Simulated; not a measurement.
Rb₃Bi built on the BiF3 prototype at its r2SCAN geometry, run at 2 levels of theory. Spin-unpolarised throughout. Whether this structure exists isn't addressed.

The r2SCAN input:
```yaml
crystal:
  lattice:
    - [0.0, 4.4942545705, 4.4942545705]
    - [4.4942545705, 0.0, 4.4942545705]
    - [4.4942545705, 4.4942545705, 0.0]
  atoms:
    - { symbol: Rb, position: [0.25, 0.25, 0.25] }
    - { symbol: Rb, position: [0.75, 0.75, 0.75] }
    - { symbol: Rb, position: [0.5, 0.5, 0.5] }
    - { symbol: Bi, position: [0.0, 0.0, 0.0] }
kpoints:
  mp_grid: { grid: [6, 6, 6] }
  band_path:
    path:
      - [0.0, 0.0, 0.0]
      - [0.5, 0.0, 0.5]
      - [0.625, 0.25, 0.625]
      - [0.375, 0.375, 0.75]
      - [0.5, 0.5, 0.5]
      - [0.5, 0.25, 0.75]
      - [0.0, 0.5, 0.5]
    npoints: 1
hamiltonian:
  xc: r2scan
scf:
  occupations: { method: fermi_dirac, width: 0.02 }
  n_extra_bands: 5
output:
  forces: true
  stress: true
  eigenvalues: true
```

Main results, then, where recorded, the levels near the gap in eV from the Fermi energy (columns number the bands from 0), one row a point of the path (Γ, X, U, K, L, W, X):
```
Crystal: 4 atoms, lattice volume = 181.553 Å³
Symmetry: 48 space group operations
Space group: Fm-3m (ITA 225)
```
```
Basis set: ecut = 500 eV, 4645 PW (Γ)
Bands: 26, of which v1, the nominal top of the filled ones, is band 21 counted from 1 (20 counted from 0)
k-points: 16 of 216
Free energy (F): -22246.899115 eV
Fermi energy:    5.338395 eV
--- Stress (GPa, compression-positive) ---
        0.045371       0.000000       0.000000
        0.000000       0.045371       0.000000
        0.000000       0.000000       0.045371
  P = ⅓ Tr σ = 0.0454 GPa (0.454 kbar)
```
```tsv
band_18	band_19	band_20	band_21	band_22	band_23
-0.434	-0.434	-0.434	0.255	2.256	2.256
-1.250	-0.303	-0.303	1.470	1.783	3.517
-1.052	-0.732	-0.389	1.751	2.391	3.593
-1.052	-0.732	-0.389	1.751	2.391	3.593
-1.344	-0.504	-0.504	2.311	3.078	3.371
-0.868	-0.868	-0.485	1.735	2.920	2.920
-1.250	-0.303	-0.303	1.470	1.783	3.517
```

With r2SCAN the valence top lies at X and the conduction bottom at Γ, 0.56 eV higher; the smallest vertical gap, at Γ, is 0.69 eV.

PBE0. Against the first input these blocks differ (the band path and keys that only write files left aside):
```yaml
kpoints:
  mp_grid: { grid: [4, 4, 4] }
hamiltonian:
  xc: pbe0
scf:
  occupations: { method: fixed }
  n_extra_bands: 5
```

```
Basis set: ecut = 420 eV, 3527 PW (Γ)
Bands: 26, of which v1, the nominal top of the filled ones, is band 21 counted from 1 (20 counted from 0)
k-points: 8 of 64
hybrid outer 1: dexx = +1.433e-2 eV, tail = 1.77e-5 eV
hybrid outer 2: dexx = +1.019e-6 eV, tail = 2.02e-8 eV, Δε = 2.76e-3 eV
Free energy (F): -22207.597405 eV
Fermi energy:    4.488062 eV
--- Stress (GPa, compression-positive) ---
        0.156648       0.000000       0.000000
        0.000000       0.156648       0.000000
        0.000000       0.000000       0.156648
  P = ⅓ Tr σ = 0.1566 GPa (1.566 kbar)
```
```tsv
band_18	band_19	band_20	band_21	band_22	band_23
-0.098	-0.098	-0.098	1.111	3.507	3.507
-1.096	0.000	0.000	2.562	2.905	4.763
-0.870	-0.501	-0.084	2.882	3.567	4.865
-0.870	-0.501	-0.084	2.882	3.567	4.865
-1.220	-0.199	-0.199	3.329	4.323	4.604
-0.653	-0.653	-0.210	2.876	4.145	4.145
-1.096	0.000	0.000	2.562	2.905	4.763
```

The PBE0 gap is indirect, 1.11 eV (X to Γ), below the direct gap of 1.21 eV at Γ. The mean stress, +0.2 GPa, is small, and the program warns that its thresholds are loose for a hybrid's stress.

Small level splittings and stresses of the hybrids carry the error of their coarser meshes.

Totals of different functionals can't be compared.

Spin-orbit coupling is left out; in compounds of Pb, Bi, Tl or Hg it can lower a gap by up to about 1 eV, split its edges or invert the bands.

Wall-clock times with 4 atoms in the input: PBE band structure, 5.5 s; PBE relaxation, 9.2 s; r2SCAN single point, 11 s; r2SCAN relaxation, 15 s; PBE0 single point, 2.3 min. They ran on 2 threads of Arm Neoverse V1. Launch command: `dft run input.yaml --threads 2 --pin off --max-ram 2211MiB --backend cpu --events-out ev --progress --plain --runs-dir out`. The times give a sense of scale, and aren't a controlled comparison. The hosts were shared, and the program was a development build.
